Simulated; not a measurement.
A single-point run of the program (plane waves, PAW) on a free-standing 1T monolayer of HfS2, with the lines that name the functional removed. The cell was relaxed with r2SCAN and then strained (uniaxial -0.5 % along x, other directions held), with the atoms relaxed again with r2SCAN; k points keep the names of the unstrained zone.

```
CELL_PARAMETERS angstrom
3.63073 0.00000 0.00000
-1.81537 3.16011 0.00000
0.00000 0.00000 30.43027
ATOMIC_POSITIONS crystal
Hf 0.00000 0.00000 0.29576
S 0.33304 0.66608 0.34294
S 0.66696 0.33392 0.24858
```
The sheet repeats along a and b alone.

```
scf.n_extra_bands = 4 over 19 filled bands (N_el = 38.0): the run solves 23 bands
Pseudopotential: Hf, paw, valence charge 26, recommended cutoff 420 eV
Pseudopotential: S, paw, valence charge 6, recommended cutoff 420 eV
Crystal: 3 atoms, lattice volume = 349.142 Å³
Basis set: ecut = 420 eV, 6729 PW (Γ)
Symmetry: 4 space group operations
Space group: C2/m (ITA 12)
k-points: 13 of 36
[warm-up without exact exchange]
SCF 1 stopped early in 3 iterations: F = -17530.187832 eV  dr2 = 1.29e-4
[exact exchange on]
SCF 2 stopped early in 8 iterations: F = -17531.882428 eV  dr2 = 9.89e-7
hybrid outer 1: dexx = +1.622e-2 eV, tail = 1.15e-3 eV
SCF 3 converged in 5 iterations: F = -17531.882181 eV  dr2 = 2.37e-9
hybrid outer 2: dexx = +1.878e-6 eV, tail = 8.22e-8 eV, Δε = 6.10e-3 eV, ΔF = 1.66e-2 eV/Å
SCF 4 converged in 2 iterations: F = -17531.882181 eV  dr2 = 1.82e-9
hybrid outer 3: dexx = +1.681e-9 eV, tail = 4.41e-9 eV, Δε = 1.59e-4 eV, ΔF = 1.13e-4 eV/Å
NSCF: frozen V_eff on 4 k-points
hybrid SCF converged: 3 outer / 15 inner (+3 warm-up)
Free energy (F): -17531.882181 eV
Fermi energy:    -7.023689 eV
--- Per-component energies (eV) ---
  E_band       = -885.800948
  E_kinetic    = 629.337184
  E_local      = -80564.497892
  E_nonlocal   = -1202.158791
  E_hartree    = 39671.135134
  E_xc         = -391.870381
  E_vxc        = -349.402041
  E_exx        = -137.768893
  E_paw        = -8078.636992
  E_vpaw       = 1534.185299
  E_ewald      = 32541.613123
  E_core_change = 0.965325
--- Forces (eV/Å), atoms counted from 1 ---
  atom   1  Hf      0.00000      0.00000      0.00000
  atom   2  S       0.00000    -0.00280      0.01567
  atom   3  S       0.00000      0.00280    -0.01567
--- 2D stress c σ (N/m, compression-positive) ---
        0.550200       0.000000       0.000000
        0.000000       0.181382       0.000000
        0.000000       0.000000       0.000000
  P = ½ c Tr σ = 0.3658 N/m
--- Band table (eV; the first three rows and the last of 13) ---
  k-point 0: bands = […, -11.4698, -9.9890, -9.9568, -7.9410, -7.0529, -7.0237, -4.0332, -3.9874, -3.1360, -0.7799]
  k-point 1: bands = […, -11.1184, -10.5024, -9.8001, -8.6452, -7.6213, -7.5301, -4.1673, -3.1680, -2.6036, -1.1325]
  k-point 2: bands = […, -11.4343, -10.6062, -9.7625, -9.6465, -8.1746, -7.9619, -4.6902, -2.1610, -1.9043, -0.2824]
  k-point 12: bands = […, -11.7131, -10.6832, -9.7656, -9.3785, -9.1861, -8.3721, -3.9301, -2.4256, -1.7476, -0.4336]
```

Levels at the listed points, from bands.tsv (eV from the Fermi energy, bands near the gap, counted from 0):
```tsv
# k_distance	band_14	band_15	band_16	band_17	band_18	band_19	band_20	band_21	band_22
# fermi_ev = -7.023689
# [0, 0, 0] at k_distance = 0.000000
# [0.5, 0, 0] at k_distance = 0.997891
# [0.3333333333, 0.3333333333, 0] at k_distance = 1.572581
# [0, 0.5, 0] at k_distance = 2.149433
# levels_relative_to = fermi_ev
0.000	-2.965	-2.933	-0.917	-0.029	0.000	2.990	3.036	3.888	6.244
0.998	-3.382	-2.706	-2.473	-1.413	-1.243	2.142	5.266	5.342	7.256
1.573	-3.793	-3.790	-2.052	-2.027	-1.997	3.796	4.731	4.754	7.013
2.149	-3.388	-2.671	-2.466	-1.431	-1.203	2.137	5.274	5.304	7.282
```
In order the rows are Γ, M, K, M.

Problem. Which functional gave these numbers?
A. DDH-PBE0
B. PBE0
C. HSE06
D. r2SCANh

Solution. C. HSE06. The exchange loop and the term E_exx show exact exchange. HSE06 gives an indirect gap of 2.14 eV, from Γ to M; the least direct gap is 2.99 eV at Γ. Among hybrids the size of the gap and of E_exx follows the share and range of exact exchange. The stress of a hybrid is loosely converged here. Within one family of functionals the choice rests on the size of the gap and stress, not on a line of the log.

Run as `dft run input.yaml --threads 4 --pin off --max-ram 5529MiB --backend cpu --events-out ev --progress --plain --runs-dir out`. It took 4.3 min on 4 threads of Arm Neoverse V2, on a shared host, load about 0.3 per core; peak host memory 4.5 GiB.

Simulation only: spin-unpolarised, and no claim that this is the phase found in nature.

Spin-orbit coupling is left out, which matters wherever the heavy atoms make up the band edges.

The meshes of the hybrids are coarse, so their gaps aren't converged to the digits shown.
